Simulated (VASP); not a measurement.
# How thick must a slab of Co(0001) be?, part 4 of 8

Aim: follow surface energy, work function and relaxation of Co(0001) with the number of layers.

VASP 6.6.1; PBE, spin-polarised from a ferromagnetic start; plane waves and PAW (Co).

Still holding for the runs below: The magnetic state follows from one typed start and may not be the lowest.

So far. Step 6 (Relaxing the slab, layers 5): The run ended after 11 ionic steps, 0.019 eV below its first step, once the forces on the free atoms met EDIFFG = -0.01. Step 7 (The vacuum level, layers 5): The vacuum level lies 4.94 eV above the Fermi level at the upper face; both faces agree, as the slab has next to no dipole.

### Step 8. Relaxing the slab, layers 6

System of this step: Co(0001). The cell holds 6 atoms: 6 Co. Cell: a = 2.488 Å, b = 2.488 Å, c = 25.062 Å, α = 90.0°, β = 90.0°, γ = 60.0°. It derives from Co. 6 layers of hcp Co, cut at this functional's lattice. Vacuum lies along c.

The input, INCAR:

```
SYSTEM = Co
PREC = Normal
ENCUT = 320
EDIFF = 1E-06
NELM = 120
ISMEAR = 1
SIGMA = 0.15
LREAL = .FALSE.
ALGO = Fast
GGA = PE
NBANDS = 43
ISPIN = 2
MAGMOM = 2 2 2 2 2 2
LASPH = .TRUE.
LMAXMIX = 4
LORBIT = 11
LWAVE = .FALSE.
LCHARG = .FALSE.
KPAR = 4
IBRION = 2
NSW = 50
ISIF = 2
EDIFFG = -0.01
POTIM = 0.4
MAXMIX = 40
```

The input, POSCAR:

```
Co
1.0
    2.4880051216      0.0000000000      0.0000000000
    1.2440025608      2.1546756401      0.0000000000
    0.0000000000      0.0000000000     25.0615632602
Co
6
Direct
    0.6666666700      0.6666666700      0.2992630600
    0.0000000000      0.0000000000      0.3795578300
    0.6666666700      0.6666666700      0.4598526100
    0.0000000000      0.0000000000      0.5401473900
    0.6666666700      0.6666666700      0.6204421700
    0.0000000000      0.0000000000      0.7007369400
```

The input, KPOINTS:

```
Automatic mesh
0
Gamma
15 15 1
0 0 0
```

Potentials, in the order of the species: Co (PBE family, release 64).

Command:

```bash
$ mpirun -np 4 vasp_std
```

The log of the run:

```text
[banner, memory and clock lines left out]
running    4 mpi-ranks, on    1 nodes
[...]
LDA part: xc-table for (Slater+PW92), standard interpolation
 POSCAR, INCAR and KPOINTS ok, starting setup
[...]
entering main loop
       N       E                     dE             d eps       ncg     rms          rms(c)
DAV:   1     0.336139007357E+03    0.33614E+03   -0.18142E+04  4668   0.101E+03
DAV:   2    -0.227023580981E+02   -0.35884E+03   -0.33233E+03  4656   0.267E+02
DAV:   3    -0.464820480670E+02   -0.23780E+02   -0.22247E+02  4963   0.963E+01
DAV:   4    -0.468286228058E+02   -0.34657E+00   -0.34612E+00  5161   0.129E+01
[...]
RMM:  34    -0.408317227510E+02   -0.37456E-05   -0.27966E-07  2743   0.300E-03    0.117E-03
RMM:  35    -0.408317245389E+02   -0.17879E-05   -0.15138E-07  2632   0.212E-03    0.532E-04
RMM:  36    -0.408317249439E+02   -0.40502E-06   -0.42651E-08  2142   0.134E-03
   1 F= -.40831725E+02 E0= -.40832312E+02  d E =-.408317E+02  mag=     9.8989
[... from here on, the cycles between the ionic steps are left out ...]
   2 F= -.40855588E+02 E0= -.40855786E+02  d E =-.238630E-01  mag=     9.9193
   3 F= -.40862210E+02 E0= -.40862292E+02  d E =-.304855E-01  mag=     9.9355
   4 F= -.40862201E+02 E0= -.40862282E+02  d E =-.304759E-01  mag=     9.9362
   5 F= -.40862569E+02 E0= -.40862648E+02  d E =-.367882E-03  mag=     9.9340
   6 F= -.40862642E+02 E0= -.40862720E+02  d E =-.441094E-03  mag=     9.9325
   7 F= -.40862694E+02 E0= -.40862775E+02  d E =-.515458E-04  mag=     9.9312
   8 F= -.40862723E+02 E0= -.40862808E+02  d E =-.807475E-04  mag=     9.9303
   9 F= -.40862767E+02 E0= -.40862857E+02  d E =-.445831E-04  mag=     9.9302
  10 F= -.40862822E+02 E0= -.40862919E+02  d E =-.991522E-04  mag=     9.9300
[...]
reached required accuracy - stopping structural energy minimisation
```

Run time: 2.2 min. Hardware: 4 MPI ranks of Intel Xeon Platinum 8488C (Sapphire Rapids), shared host; peak memory 0.91 GiB; 8.6 min of CPU time.

From OUTCAR (step 8):

```text
  Total       -1.1034036     -1.1034036     -0.1421538      0.0000000     -0.0000000      0.0000000
  in kB      -13.1584177    -13.1584177     -1.6952267      0.0000000     -0.0000000      0.0000000
  external PRESSURE =      -9.3373540 kB  Pullay stress =       0.0000000 kB

 POSITION                                       TOTAL-FORCE (eV/Angst)
 -----------------------------------------------------------------------------------
      2.48801      1.43645      7.53316         0.000000      0.000000      0.007657
      0.00000      0.00000      9.48212         0.000000      0.000000      0.003384
      2.48801      1.43645     11.53983         0.000000     -0.000000     -0.008603
      2.48801      0.00000     13.52173         0.000000     -0.000000      0.008603
      2.48801      1.43645     15.57944        -0.000000      0.000000     -0.003384
      1.24400      2.15468     17.52840         0.000000      0.000000     -0.007657
 -----------------------------------------------------------------------------------
    total drift:                                0.000001      0.000001     -0.000001

  FREE ENERGIE OF THE ION-ELECTRON SYSTEM (eV)
  ---------------------------------------------------
  free  energy   TOTEN  =       -40.8628218806 eV

  energy  without entropy=      -40.8631145827  energy(sigma->0) =      -40.86291945

 magnetization (x)
# of ion       s       p       d       tot
------------------------------------------
    1       -0.011  -0.043   1.785   1.731
    2       -0.016  -0.056   1.733   1.661
    3       -0.015  -0.055   1.701   1.631
    4       -0.015  -0.055   1.701   1.631
    5       -0.016  -0.056   1.733   1.661
    6       -0.011  -0.043   1.785   1.731
--------------------------------------------------
tot         -0.083  -0.307  10.438  10.048

[... 1 part as in an earlier step ...]

[... 3 further parts left out ...]
[key lines of the parts left out:]
E-fermi :   2.5310
```

Step by step:

| step | energy less that of the first step (eV) | largest force (eV/Å) |
| --- | --- | --- |
| 1 | 0.0000 | 0.4818 |
| 2 | -0.0239 | 0.2311 |
| 3 | -0.0305 | 0.0614 |
| 4 | -0.0305 | 0.0692 |
| 5 | -0.0308 | 0.0276 |
| 6 | -0.0309 | 0.0262 |
| 7 | -0.0310 | 0.0130 |
| 8 | -0.0310 | 0.0161 |
| 9 | -0.0310 | 0.0124 |
| 10 | -0.0311 | 0.0086 |

The atoms that moved most (Å):

| atom | dx | dy | dz | length |
| --- | --- | --- | --- | --- |
| Co1 | 0.000 | 0.000 | 0.033 | 0.033 |
| Co6 | 0.000 | 0.000 | -0.033 | 0.033 |
| Co2 | 0.000 | 0.000 | -0.030 | 0.030 |
| Co5 | 0.000 | 0.000 | 0.030 | 0.030 |
| Co3 | 0.000 | 0.000 | 0.015 | 0.015 |
| Co4 | 0.000 | 0.000 | -0.015 | 0.015 |

Final coordinates:

```xyz
6
Lattice="2.4880 0.0000 0.0000 1.2440 2.1547 0.0000 0.0000 0.0000 25.0616" Properties=species:S:1:pos:R:3
Co    2.4880    1.4365    7.5332
Co    0.0000    0.0000    9.4821
Co    2.4880    1.4365   11.5398
Co    0.0000    0.0000   13.5217
Co    2.4880    1.4365   15.5794
Co    0.0000    0.0000   17.5284
```

The run ended after 10 ionic steps, 0.031 eV below its first step, once the forces on the free atoms met EDIFFG = -0.01.

### Step 9. The vacuum level, layers 6

Changes to INCAR since step 8:

```diff
@@ -19,7 +19,6 @@
 KPAR = 4
-IBRION = 2
-NSW = 50
-ISIF = 2
-EDIFFG = -0.01
-POTIM = 0.4
-MAXMIX = 40
+IDIPOL = 3
+LDIPOL = .TRUE.
+DIPOL = 0.5 0.5 0.5
+LVHAR = .TRUE.
+LVACPOTAV = .TRUE.
```

The input, POSCAR:

```
Co
1.0
    2.4880051216      0.0000000000      0.0000000000
    1.2440025608      2.1546756401      0.0000000000
    0.0000000000      0.0000000000     25.0615632602
Co
6
Direct
    0.6666666700      0.6666666700      0.3005863223
    0.0000000000      0.0000000000      0.3783530358
    0.6666666700      0.6666666700      0.4604594116
    0.0000000000      0.0000000000      0.5395405884
    0.6666666700      0.6666666700      0.6216469642
    0.0000000000      0.0000000000      0.6994136777
```

KPOINTS is that of step 8.

Command:

```bash
$ mpirun -np 4 vasp_std
```

The log of the run:

```text
[... set-up lines as in an earlier step ...]
 entering main loop
       N       E                     dE             d eps       ncg     rms          rms(c)
DAV:   1     0.337205628447E+03    0.33721E+03   -0.18159E+04  4668   0.101E+03
DAV:   2    -0.225002049183E+02   -0.35971E+03   -0.33300E+03  4659   0.267E+02
DAV:   3    -0.464195971988E+02   -0.23919E+02   -0.22348E+02  4992   0.965E+01
DAV:   4    -0.467691949087E+02   -0.34960E+00   -0.34915E+00  5130   0.130E+01
[...]
RMM:  35    -0.408628330668E+02   -0.13342E-04   -0.20029E-07  3290   0.271E-03    0.134E-03
RMM:  36    -0.408628370358E+02   -0.39689E-05   -0.14743E-07  3356   0.227E-03    0.109E-03
RMM:  37    -0.408628374494E+02   -0.41366E-06   -0.73388E-08  3191   0.160E-03
 [... a notice as in an earlier step ...]

   1 F= -.40862837E+02 E0= -.40862935E+02  d E =0.292667E-03  mag=     9.9299
```

Wall time 44 s (4 MPI ranks); peak memory 0.88 GiB.

Parts of OUTCAR (step 9):

```text
  Total       -1.1031317     -1.1031317     -0.1412553      0.0000000     -0.0000000      0.0000000
  in kB      -13.1551748    -13.1551748     -1.6845112      0.0000000     -0.0000000      0.0000000
  external PRESSURE =      -9.3316202 kB  Pullay stress =       0.0000000 kB

 POSITION                                       TOTAL-FORCE (eV/Angst)
 -----------------------------------------------------------------------------------
      2.48801      1.43645      7.53316        -0.000000      0.000000      0.007931
      0.00000      0.00000      9.48212         0.000000      0.000000      0.003522
      2.48801      1.43645     11.53983         0.000000     -0.000000     -0.008613
      0.00000      0.00000     13.52173        -0.000000     -0.000000      0.008613
      2.48801      1.43645     15.57944        -0.000000     -0.000000     -0.003522
      0.00000      0.00000     17.52840         0.000000     -0.000000     -0.007931
 -----------------------------------------------------------------------------------
    total drift:                                0.000001      0.000001     -0.000001

  FREE ENERGIE OF THE ION-ELECTRON SYSTEM (eV)
  ---------------------------------------------------
  free  energy   TOTEN  =       -40.8628374494 eV

  energy  without entropy=      -40.8631301167  energy(sigma->0) =      -40.86293501

 magnetization (x)
# of ion       s       p       d       tot
------------------------------------------
    1       -0.011  -0.043   1.785   1.732
    2       -0.016  -0.056   1.733   1.661
    3       -0.015  -0.055   1.700   1.631
    4       -0.015  -0.055   1.700   1.631
    5       -0.016  -0.056   1.733   1.661
    6       -0.011  -0.043   1.785   1.732
--------------------------------------------------
tot         -0.083  -0.307  10.438  10.048

[... 2 parts as in an earlier step ...]

[... 1 further part left out ...]
[key lines of the parts left out:]
E-fermi :   2.5307
```

The planar average of the electrostatic potential oscillates, so the rows of the table below give means over windows of 2.01 Å about each position, cut where the curve ends. Its maxima inside the range that stand out by 2 % of the span (Å: eV): 8.5: -1.45, 10.5: -0.520, 12.5: -1.10, 14.5: -0.520, 16.6: -1.45. Its minima: 7.5: -22.2, 9.5: -22.3, 11.5: -22.3, 13.5: -22.3, 15.6: -22.3, 17.6: -22.2.

Zero at the Fermi level. The planar average of the electrostatic potential by height; means over each step:

height (Å), planar average of the electrostatic potential (eV) and a bar from the least value:
```
     1.00        4.9 ##############################
     3.01        4.9 ##############################
     5.02        4.7 ##############################
     7.03       -8.6 ####
     9.04      -10.8 
    11.05      -10.2 #
    13.06      -10.5 
    15.07      -10.2 #
    17.08      -10.7 
    19.09        2.6 ##########################
    21.10        4.9 ##############################
    23.11        4.9 ##############################
```

The vacuum level lies 4.93 eV above the Fermi level at the upper face; both faces agree, as the slab has next to no dipole.

The program found no field-free point at its default tolerance, and its printed vacuum level lies off the flat part of the planar average, by -0.02 eV at the upper face; the levels here are read from the flat part.

### Step 10. Surface relaxation, layers 7

System of this step: Co(0001). The cell holds 7 atoms: 7 Co. Cell: a = 2.488 Å, b = 2.488 Å, c = 27.074 Å, α = 90.0°, β = 90.0°, γ = 60.0°. It derives from Co. 7 layers of hcp Co, cut at this functional's lattice. Vacuum lies along c.

The input, INCAR:

```
SYSTEM = Co
PREC = Normal
ENCUT = 320
EDIFF = 1E-06
NELM = 120
ISMEAR = 1
SIGMA = 0.15
LREAL = .FALSE.
ALGO = Fast
GGA = PE
NBANDS = 51
ISPIN = 2
MAGMOM = 2 2 2 2 2 2 2
LASPH = .TRUE.
LMAXMIX = 4
LORBIT = 11
LWAVE = .FALSE.
LCHARG = .FALSE.
KPAR = 4
IBRION = 2
NSW = 50
ISIF = 2
EDIFFG = -0.01
POTIM = 0.4
MAXMIX = 40
```

The input, POSCAR:

```
Co
1.0
    2.4880051216      0.0000000000      0.0000000000
    1.2440025608      2.1546756401      0.0000000000
    0.0000000000      0.0000000000     27.0738759123
Co
7
Direct
    0.0000000000      0.0000000000      0.2770198100
    0.6666666700      0.6666666700      0.3513465400
    0.0000000000      0.0000000000      0.4256732700
    0.6666666700      0.6666666700      0.5000000000
    0.0000000000      0.0000000000      0.5743267300
    0.6666666700      0.6666666700      0.6486534600
    0.0000000000      0.0000000000      0.7229801900
```

KPOINTS is that of step 9.

Command:

```bash
$ mpirun -np 4 vasp_std
```

The log of the run:

```text
[banner, memory and clock lines left out]
running    4 mpi-ranks, on    1 nodes
[...]
LDA part: xc-table for (Slater+PW92), standard interpolation
 POSCAR, INCAR and KPOINTS ok, starting setup
[...]
entering main loop
       N       E                     dE             d eps       ncg     rms          rms(c)
DAV:   1     0.400823461758E+03    0.40082E+03   -0.20714E+04  5532   0.101E+03
DAV:   2    -0.228303367304E+02   -0.42365E+03   -0.39173E+03  5520   0.267E+02
DAV:   3    -0.543877163607E+02   -0.31557E+02   -0.29345E+02  5963   0.100E+02
DAV:   4    -0.549092824507E+02   -0.52157E+00   -0.52052E+00  6030   0.146E+01
[...]
RMM:  38    -0.478848256258E+02   -0.21436E-05   -0.94856E-08  3141   0.172E-03    0.904E-04
RMM:  39    -0.478848269603E+02   -0.13345E-05   -0.57812E-08  2967   0.145E-03    0.102E-03
RMM:  40    -0.478848275707E+02   -0.61042E-06   -0.29159E-08  2450   0.102E-03
   1 F= -.47884828E+02 E0= -.47885711E+02  d E =-.478848E+02  mag=    11.6233
[... from here on, the cycles between the ionic steps are left out ...]
   2 F= -.47903604E+02 E0= -.47904195E+02  d E =-.187764E-01  mag=    11.6178
   3 F= -.47908741E+02 E0= -.47909059E+02  d E =-.239132E-01  mag=    11.6147
   4 F= -.47909270E+02 E0= -.47909609E+02  d E =-.529062E-03  mag=    11.6140
   5 F= -.47909502E+02 E0= -.47909869E+02  d E =-.761381E-03  mag=    11.6135
   6 F= -.47909506E+02 E0= -.47909874E+02  d E =-.764969E-03  mag=    11.6137
   7 F= -.47909534E+02 E0= -.47909915E+02  d E =-.283129E-04  mag=    11.6134
 trial-energy change:   -0.000028  1 .order   -0.000024   -0.000029   -0.000018
 step:   1.9986(harm=  3.8467)  dis= 0.00120  next Energy=   -47.909538 (dE=-0.320E-04)
 reached required accuracy - stopping structural energy minimisation
```

Elapsed: 2.1 min, on 4 MPI ranks; peak memory 1 GiB.

Parts of OUTCAR (step 10):

```text
  Total       -1.0394935     -1.0394935     -0.2253185     -0.0000000      0.0000000      0.0000000
  in kB      -11.4748954    -11.4748954     -2.4872746     -0.0000000      0.0000000      0.0000000
  external PRESSURE =      -8.4790218 kB  Pullay stress =       0.0000000 kB

 POSITION                                       TOTAL-FORCE (eV/Angst)
 -----------------------------------------------------------------------------------
      0.00000      0.00000      7.52832        -0.000000     -0.000000      0.007442
      2.48801      1.43645      9.48111         0.000000     -0.000000      0.007782
      2.48801      0.00000     11.52781        -0.000000     -0.000000      0.005192
      2.48801      1.43645     13.53694         0.000000      0.000000      0.000000
      2.48801      0.00000     15.54606        -0.000000     -0.000000     -0.005192
      2.48801      1.43645     17.59277         0.000000      0.000000     -0.007782
      1.24400      2.15468     19.54556        -0.000000      0.000000     -0.007442
 -----------------------------------------------------------------------------------
    total drift:                                0.000002      0.000001     -0.000001

  FREE ENERGIE OF THE ION-ELECTRON SYSTEM (eV)
  ---------------------------------------------------
  free  energy   TOTEN  =       -47.9095340510 eV

  energy  without entropy=      -47.9106760697  energy(sigma->0) =      -47.90991472

 magnetization (x)
# of ion       s       p       d       tot
------------------------------------------
    1       -0.009  -0.039   1.794   1.746
    2       -0.016  -0.055   1.743   1.672
    3       -0.014  -0.055   1.697   1.629
    4       -0.015  -0.054   1.714   1.645
    5       -0.014  -0.055   1.697   1.629
    6       -0.016  -0.055   1.743   1.672
    7       -0.009  -0.039   1.794   1.746
--------------------------------------------------
tot         -0.092  -0.351  12.182  11.739

[... 1 part as in an earlier step ...]

[... 3 further parts left out ...]
[key lines of the parts left out:]
E-fermi :   3.0959
```

The steps of the relaxation:

| step | energy less that of the first step (eV) | largest force (eV/Å) |
| --- | --- | --- |
| 1 | 0.0000 | 0.4505 |
| 2 | -0.0188 | 0.2091 |
| 3 | -0.0239 | 0.0738 |
| 4 | -0.0244 | 0.0390 |
| 5 | -0.0247 | 0.0153 |
| 6 | -0.0247 | 0.0157 |
| 7 | -0.0247 | 0.0078 |

The atoms that moved most (Å):

| atom | dx | dy | dz | length |
| --- | --- | --- | --- | --- |
| Co2 | 0.000 | 0.000 | -0.031 | 0.031 |
| Co6 | 0.000 | 0.000 | 0.031 | 0.031 |
| Co1 | 0.000 | 0.000 | 0.028 | 0.028 |
| Co7 | 0.000 | 0.000 | -0.028 | 0.028 |

Final coordinates:

```cif
data_structure
_symmetry_space_group_name_H-M 'P 1'
_symmetry_Int_Tables_number 1
_cell_length_a 2.4880
_cell_length_b 2.4880
_cell_length_c 27.0739
_cell_angle_alpha 90.000
_cell_angle_beta 90.000
_cell_angle_gamma 60.000
_cell_volume 145.14
loop_
_atom_site_label
_atom_site_type_symbol
_atom_site_fract_x
_atom_site_fract_y
_atom_site_fract_z
_atom_site_occupancy
Co1 Co 0.00000 0.00000 0.27807 1
Co2 Co 0.66667 0.66667 0.35019 1
Co3 Co 0.00000 0.00000 0.42579 1
Co4 Co 0.66667 0.66667 0.50000 1
Co5 Co 0.00000 0.00000 0.57421 1
Co6 Co 0.66667 0.66667 0.64981 1
Co7 Co 0.00000 0.00000 0.72193 1
```

The run ended after 7 ionic steps, 0.025 eV below its first step, once the forces on the free atoms met EDIFFG = -0.01.

### Step 11. The vacuum level, layers 7

Changes to INCAR since step 10:

```diff
@@ -19,7 +19,6 @@
 KPAR = 4
-IBRION = 2
-NSW = 50
-ISIF = 2
-EDIFFG = -0.01
-POTIM = 0.4
-MAXMIX = 40
+IDIPOL = 3
+LDIPOL = .TRUE.
+DIPOL = 0.5 0.5 0.5
+LVHAR = .TRUE.
+LVACPOTAV = .TRUE.
```

The input, POSCAR:

```
Co
1.0
    2.4880051216      0.0000000000      0.0000000000
    1.2440025608      2.1546756401      0.0000000000
    0.0000000000      0.0000000000     27.0738759123
Co
7
Direct
    0.0000000000      0.0000000000      0.2780658255
    0.6666666700      0.6666666700      0.3501939387
    0.0000000000      0.0000000000      0.4257909567
    0.6666666700      0.6666666700      0.5000000000
    0.0000000000      0.0000000000      0.5742090433
    0.6666666700      0.6666666700      0.6498060613
    0.0000000000      0.0000000000      0.7219341745
```

KPOINTS is that of step 10.

Command:

```bash
$ mpirun -np 4 vasp_std
```

The log of the run:

```text
[... set-up lines as in an earlier step ...]
 entering main loop
       N       E                     dE             d eps       ncg     rms          rms(c)
DAV:   1     0.401574981410E+03    0.40157E+03   -0.20723E+04  5532   0.101E+03
DAV:   2    -0.226626431170E+02   -0.42424E+03   -0.39223E+03  5514   0.267E+02
DAV:   3    -0.543166161319E+02   -0.31654E+02   -0.29420E+02  5917   0.100E+02
DAV:   4    -0.548449626133E+02   -0.52835E+00   -0.52724E+00  6039   0.147E+01
[...]
RMM:  36    -0.479095324212E+02   -0.32329E-04   -0.42570E-07  4230   0.335E-03    0.279E-03
RMM:  37    -0.479095340077E+02   -0.15865E-05   -0.14097E-07  4046   0.200E-03    0.206E-03
RMM:  38    -0.479095341097E+02   -0.10201E-06   -0.59230E-08  3491   0.134E-03
 [... a notice as in an earlier step ...]

   1 F= -.47909534E+02 E0= -.47909915E+02  d E =0.114370E-02  mag=    11.6136
```

Elapsed: 57 s, on 4 MPI ranks; peak memory 0.98 GiB; 3.7 min of CPU time.

From OUTCAR (step 11):

```text
  Total       -1.0396524     -1.0396524     -0.2255124      0.0000000      0.0000000      0.0000000
  in kB      -11.4766498    -11.4766498     -2.4894160      0.0000000      0.0000000      0.0000000
  external PRESSURE =      -8.4809052 kB  Pullay stress =       0.0000000 kB

 POSITION                                       TOTAL-FORCE (eV/Angst)
 -----------------------------------------------------------------------------------
      0.00000      0.00000      7.52832         0.000000      0.000000      0.007392
      2.48801      1.43645      9.48111        -0.000000     -0.000000      0.008296
      0.00000      0.00000     11.52781         0.000000     -0.000000      0.005345
      2.48801      1.43645     13.53694         0.000000      0.000000      0.000000
      0.00000      0.00000     15.54606         0.000000     -0.000000     -0.005345
      2.48801      1.43645     17.59277        -0.000000     -0.000000     -0.008296
      0.00000      0.00000     19.54556         0.000000      0.000000     -0.007392
 -----------------------------------------------------------------------------------
    total drift:                                0.000002      0.000001     -0.000001

  FREE ENERGIE OF THE ION-ELECTRON SYSTEM (eV)
  ---------------------------------------------------
  free  energy   TOTEN  =       -47.9095341097 eV

  energy  without entropy=      -47.9106778131  energy(sigma->0) =      -47.90991534

[... 3 parts as in an earlier step ...]

[... 1 further part left out ...]
[key lines of the parts left out:]
E-fermi :   3.0963
```

The vacuum level lies 4.93 eV above the Fermi level at the upper face; both faces agree, as the slab has next to no dipole.

The program found no field-free point at its default tolerance, and its printed vacuum level lies off the flat part of the planar average, by -0.03 eV at the upper face; the levels here are read from the flat part.

(Continued in part 5 of 8.)

[Lines on the potential files, build, host, timing and source positions are cut from VASP's logs without a mark.]

[Logs are printed without paths, hosts, clocks, repeated set-up lines and the standing remarks that a program may print on its own settings, such as how far it seeks lower states.]

[Hosts, paths, dates, database ids (printed as entryN), source tags and the programs' standing remarks are cut or masked in the printed files.]

[Runs that stopped without an error message from VASP are left out.]

[In band tables of VASP the shares of atoms and orbitals are scaled to a sum of 1 inside the atoms' spheres.]
